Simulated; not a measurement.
An input:

```yaml
crystal:
  lattice:
    - [5.3730208327, -2.5616288133, 0.0]
    - [5.3730208327, 2.5616288133, 0.0]
    - [0.0, 0.0, 10.0843120269]
  atoms:
    - { symbol: I, position: [0.8593682307, 0.1406317693, 0.1202110361] }
    - { symbol: I, position: [0.6406317693, 0.3593682307, 0.6202110361] }
    - { symbol: I, position: [0.1406317693, 0.8593682307, 0.8797889639] }
    - { symbol: I, position: [0.3593682307, 0.6406317693, 0.3797889639] }
hamiltonian:
  xc: rpbe
  pseudopotentials:
    kind: paw
    paw:
      I: "pseudopotentials/I.paw"
basis:
  ecutwfc: 420
  fft_grid_basis: typed
kpoints:
  mp_grid: { grid: [7, 7, 3], shift: [0, 0, 0] }
magnetization:
  spin_polarized: false
scf:
  occupations: { method: fermi_dirac, width: 0.05 }
output:
  stress: true
```

and its output:

```
Engine: dft, x86_64-unknown-linux-gnu
Pseudopotentials: kind: paw
Pseudopotential: I, paw, valence charge 17, recommended cutoff 420 eV (normal) 
Functional definition: RPBE
  parameter kappa = 0.804
  parameter beta = 0.06672455060314922
  exchange = rpbe_x(kappa = kappa, mu = beta*pi^2/3)
  correlation = pbe_c(beta = beta)
Crystal: 4 atoms, lattice volume = 277.595 Å³
Basis set: ecut = 420 eV, 5413 PW (Γ)
Bands: 39, of which v1, the nominal top of the filled ones, is band 34 counted from 1 (33 counted from 0)
Symmetry: 8 space group operations
Space group: Cmce (ITA 64), of the structure as read, at distance tolerance 6.5e-5 Å
k-points: 32 of 147
Non-local potential: I, projectors of the file, l = 0: 2, l = 1: 2, l = 2: 2, l = 3: 2
PAW form: soft (Blöchl's): semilocal exchange-correlation on the pseudo side does not see the compensation charge
PAW frozen core: I, regenerated for the run's functional, and the local potential with it (the file was generated under x = pbe(κ = 0.804, μ = 0.2195149727645171), c = pbe(β = 0.06672455060314922))
PAW one-centre angular grid: I, 590 points (default); XC on 64 Gauss nodes
Initial density: superposition of atomic densities (neutral atoms: chi_scale 0, normalization atom), corrected by the library's trained network
Initial wavefunctions: pseudopotential atomic-orbital guess
Functional: x = rpbe, c = pbe(β = 0.06672455060314922)
SCF iter   1: F=—  HF=-30088.344080 eV  |F-HF|=—  |Δ(HF+E_count)|=         —  Δρ=1.46e-3  dr2=3.73e-3  ethr=1.77e-3  ⟨swp⟩=10.0  Hψ=6010  notcnv=0
SCF iter   2: F=—  HF=-30088.344985 eV  |F-HF|=—  |Δ(HF+E_count)|=   9.05e-4  Δρ=6.99e-4  dr2=9.08e-4  ethr=5.49e-6  ⟨swp⟩=2.9  Hψ=2929  notcnv=0
SCF iter   3: F=—  HF=-30088.345562 eV  |F-HF|=—  |Δ(HF+E_count)|=   5.77e-4  Δρ=3.62e-4  dr2=2.66e-4  ethr=1.34e-6  ⟨swp⟩=2.0  Hψ=1696  notcnv=0
SCF iter   4: F=—  HF=-30088.345948 eV  |F-HF|=—  |Δ(HF+E_count)|=   3.86e-4  Δρ=5.32e-5  dr2=1.07e-5  ethr=3.91e-7  ⟨swp⟩=2.0  Hψ=1841  notcnv=0
SCF iter   5: F=—  HF=-30088.346013 eV  |F-HF|=—  |Δ(HF+E_count)|=   6.48e-5  Δρ=1.81e-5  dr2=1.21e-6  ethr=1.57e-8  ⟨swp⟩=2.0  Hψ=1696  notcnv=0
SCF iter   6: F=-30088.346014 eV  HF=-30088.346014 eV  |F-HF|=1.58e-8  |Δ(HF+E_count)|=   4.45e-7  Δρ=5.99e-6  dr2=9.35e-8  ethr=1.47e-10  ⟨swp⟩=4.0  Hψ=5581  notcnv=0
SCF 1 converged in 6 iterations: F = -30088.346014 eV  dr2 = 9.35e-8
SCF converged after 6 iterations
Free energy (F): -30088.346014 eV
Harris-Foulkes:  -30088.346014 eV  (|F-HF|=1.58e-8)
Internal energy: -30088.346011 eV  (E = F + TS)
E sigma→0 (E₀):  -30088.346012 eV
Entropy (-TS):   -0.000003 eV (-0.001 meV/atom)
Fermi energy:    1.051626 eV
--- Per-component energies (eV) ---
  E_band       = -1867.061253
  E_kinetic    = 749.236455
  E_local      = -10744.630398  (includes V_loc(G=0)·N_el)
  E_nonlocal   = -371.003352
  E_hartree    = 5330.850548
  E_xc         = -510.172575
  E_vxc        = -509.239178  (∫ρ·V_xc dr)
  E_paw        = -19294.855577  (= ΣΔE_a)
  E_vpaw       = -1653.113831  (= ΣTr[D̂ρ^β])
  E_aug_tail   = -0.000086  (compensation charges beyond the density's cutoff)
  E_ewald      = -5247.526009
  E_core_change = -0.245017  (= ΣΔE_core)
  E_smearing   = -0.000003  (= −TS)
  E_closure    = 0.000000  (closes the sum)
  Σ components = -30088.346014   (vs F -30088.346014, Δ=0.00e0)
--- Stress (GPa, compression-positive) ---
        0.016105       0.000000       0.000000
        0.000000      -0.438531       0.000000
        0.000000       0.000000      -0.894897
  P = ⅓ Tr σ = -0.4391 GPa (-4.391 kbar)
```

Time and hardware: the RPBE equation of state behind this (4 atoms in its input) needed 13 s of wall time on 2 threads (processor not recorded). The program was a development build.
